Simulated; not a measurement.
## InAs: pressure as volume per atom varies

Results calculated with an electronic-structure code, not measured. Density functional stress and forces at fixed atoms, pressure and stress positive in compression, spin-unpolarised plane waves.

Cell of the first row (space group P6_3mc, No. 186):
```
InAs
1.0
      4.2258     0.0000     0.0000
     -2.1129     3.6597     0.0000
      0.0000     0.0000     6.9376
In As
2 2
Direct
  0.33333 0.66667 0.00037
  0.66667 0.33333 0.50037
  0.33333 0.66667 0.37463
  0.66667 0.33333 0.87463
```

Settings of every row: periodic directions 3; functional r2SCAN; spin orbit no; potentials PAW; wave cutoff 500 eV; k mesh 12x12x4; smearing width 0.02 eV.

Limits: the cell comes from a prototype or a list of computed structures and needn't be the stable phase.

```csv
row,volume per atom (Å³),pressure (GPa)
1,26.823,4
2,27.235,2.89
3,27.652,1.85
4,28.073,0.89
5,28.499,0
6,29.362,-1.58
7,30.243,-2.95
8,31.141,-4.11
9,32.057,?
```

Question: what pressure should row 9 give?

Worked fit of pressure. Take u = (V_r/V)^(2/3) − 1 with V_r = 28.286 Å³ an atom, which is twice the finite (Eulerian) strain; such expansions in the strain, on which the Birch-Murnaghan equation of state is built, carry the rest volume and the bulk modulus. The shown rows have u = 0.03604, 0.02556, 0.01523, 0.00505, -0.00499, -0.02458, -0.04362, -0.06209. Least squares give pressure = 0.437 + 88.69 × u + 270.5 × u² + 350 × u³ GPa; a parabola predicts inner rows, each left out in turn, worse (root mean square 0.012 against 0.0056 GPa). All shown rows lie on it to the printed digit. The pressure vanishes at u = -0.0050, or V = 28.5 Å³ an atom, and there the bulk modulus with atoms relaxed is B = −V dP/dV = (2/3)(1 + u) dP/du = 57.1 GPa. The withheld row has u = -0.08005, so the fit gives 0.437 + 88.69 × (-0.08005) + 270.5 × (-0.08005)² + 350 × (-0.08005)³ = -5.11 GPa.

The calculation gave -5.09 GPa. The fit lies 0.02 GPa (0.22 % of the column's range) below it; its largest miss of a shown row is 0.00 GPa. This row lies beyond the range of the fit.

Timing: 9 timed runs behind this (r2SCAN single point; inputs of 4 atoms) took 8 to 61 s of wall time each (median 16 s), on 2 to 4 threads of various AMD EPYC and Intel Xeon processors (where recorded). Launch command of the longest: `dft run input.yaml --threads 2 --pin off --max-ram 2211MiB --backend cpu --events-out ev --progress --plain --runs-dir out`. Some hosts were shared, so the times are rough. The program was a development build.
